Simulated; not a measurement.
Level of theory: DFT PBE, scalar-relativistic, plane waves, PAW. Settings: cutoff 420 eV, Γ-centred meshes spaced at most about 0.3 Å⁻¹, and about 0.25 Å⁻¹ or finer for metals (2π included), Gaussian smearing. No spin polarisation.

Each guess is relaxed in cell and atoms at zero pressure, on a coarse mesh first where it starts far from rest and then on a converged one. The steps can't lower the symmetry of the start, but it can rise. Energies are static (0 K, no zero-point motion).

Two unrelaxed guesses for Si5C:

Guess 1.

```
Si C
1.0
     2.77651    0.00000    0.00000
    -1.38826    2.40453    0.00000
     0.00000    0.00000   13.30012
Si C
5 1
Direct
  0.33333 0.66667 0.83333
  0.33333 0.66667 0.16667
  0.33333 0.66667 0.50000
  0.66667 0.33333 0.33333
  0.66667 0.33333 0.66667
  0.66667 0.33333 0.00000
```

Guess 2.

```
Si C
1.0
     1.94865   -5.84596    0.00000
     1.94865    5.84596    0.00000
     0.00000    0.00000    3.89731
Si C
5 1
Direct
  0.83333 0.16667 0.00000
  0.33333 0.66667 0.50000
  0.66667 0.33333 0.50000
  0.00000 0.00000 0.50000
  0.16667 0.83333 0.00000
  0.50000 0.50000 0.00000
```

Question: Where do they end, and which end is lower?

Answer: Guess 1 ends lower, by 94 meV/atom. Guess 1: P-6m2 at 14.8 Å³/atom → P-6m2 at 12.9 Å³/atom; Guess 2: Cmmm at 14.8 Å³/atom → Cmmm at 13.3 Å³/atom. Counting Si atoms around C (those within 1.25 times the shortest such distance or 1.15 times the sum of covalent radii, 1.27 where that leaves under three), the end of guess 1 has C 6 and the end of guess 2 has C 4. The end of guess 1 holds Si–Si pairs (shortest 2.43 Å); in the end of guess 2 the shortest Si–Si distance is 2.57 Å, near bonding range too. End of guess 1. Conventional cell: a = 2.889 Å, c = 10.681 Å. Around Si on a site of symmetry 3m lie 3 C at 2.06 Å, 1 Si at 2.43 Å and 3 Si at 2.69 Å; around Si on a site of symmetry -6m2 lie 6 Si at 2.62 Å and 6 Si at 2.89 Å; around C lie 6 Si at 2.06 Å, 6 C at 2.89 Å and 2 Si at 3.32 Å; 1 more site not described. End of guess 2. Conventional cell: a = 4.950 Å, b = 11.408 Å, c = 2.835 Å. Around Si on a site of symmetry m2m lie 8 Si at 2.57–2.83 Å and 4 Si at 3.00 Å; around Si on a second site of symmetry m2m lie 2 C at 1.93 Å, 3 Si at 2.57–2.63 Å, 4 Si at 2.80–2.83 Å and 4 Si at 3.00 Å; C has 4 Si at 1.93 Å, 2 C at 2.83 Å and 4 Si at 2.85 Å; 1 more site not described.

Ends held by symmetry can be saddle points. Neither end is the lowest form computed: that has space group P2_1 (No. 4) and lies 228 meV/atom below the better end. Even the lowest of the cells shown lies +0.64 eV/atom against the elements. Some structure types and database cells were kept out of the candidates from the start, so a known form may be missing.
